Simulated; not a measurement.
CdSiN₂, ordered on the wurtzite lattice (P3m1) with 4 atoms a cell was relaxed with 5 functionals, cell and atoms free, the symmetry of the start kept (meshes: PBE 12×12×6, r2SCAN 12×12×4, PBEsol 12×12×4, LDA 12×12×4, HSE06 6×6×4). The calculation is spin-unpolarised, and the structure need not be a phase that has been made.

The HSE06 result:
```
CELL_PARAMETERS angstrom
3.11936 0.00000 0.00000
-1.55968 2.70144 0.00000
0.00000 0.00000 5.71259
ATOMIC_POSITIONS crystal
Cd 0.33333 0.66667 0.00920
Si 0.66667 0.33333 0.52391
N 0.33333 0.66667 0.40979
N 0.66667 0.33333 0.80709
```

The symmetry is P3m1 (No. 156, trigonal); a = 3.119 Å, c = 5.713 Å in the conventional setting, 12.03 Å³ an atom. Cd has 4 N at 2.14–2.29 Å; Si has 4 N at 1.62–1.92 Å; N has 3 Si at 1.92 Å and 1 Cd at 2.29 Å; N has 1 Si at 1.62 Å and 3 Cd at 2.14 Å.

Problem. How does the cell change with r2SCAN?

Solution. a = 3.117 Å, c = 5.745 Å; the volume differs by +0.4 % from HSE06's. Cd is surrounded by 4 N at 2.15–2.29 Å; Si is surrounded by 4 N at 1.62–1.91 Å; N is surrounded by 3 Si at 1.91 Å and 1 Cd at 2.29 Å (further sites aren't listed).

Problem. How does the cell change with PBEsol?

Solution. a = 3.112 Å, c = 5.720 Å; the volume differs by -0.4 % from HSE06's. Cd has 4 N at 2.14–2.27 Å; Si has 4 N at 1.63–1.91 Å; N has 3 Si at 1.91 Å and 1 Cd at 2.27 Å (further sites aren't listed).

Problem. Held at the r2SCAN cell, what mean stress do LDA and PBE find, and does its sign point to their own minimum?

Solution. Yes. LDA -5.53 GPa, and its relaxed volume is -3.5 % from r2SCAN's; PBE +4.53 GPa, and its relaxed volume is +2.8 % from r2SCAN's. Compression counts positive, so a positive stress asks for a larger cell.

Wall times with 4 atoms in the input: LDA single point, 5.6 s; PBE band structure, 8.2 s; PBEsol relaxation, 29 s; LDA relaxation, 29 s; r2SCAN relaxation, 37 s; PBE relaxation, 61 s; HSE06 relaxation, 2.7 min. They ran on 2 threads of Arm Neoverse V1. Launch command: `dft run input.yaml --threads 2 --pin off --max-ram 2211MiB --backend cpu --events-out ev --progress --plain --runs-dir out`. The times give a sense of scale, and aren't a controlled comparison. The hosts were shared with other jobs. The program was a development build.
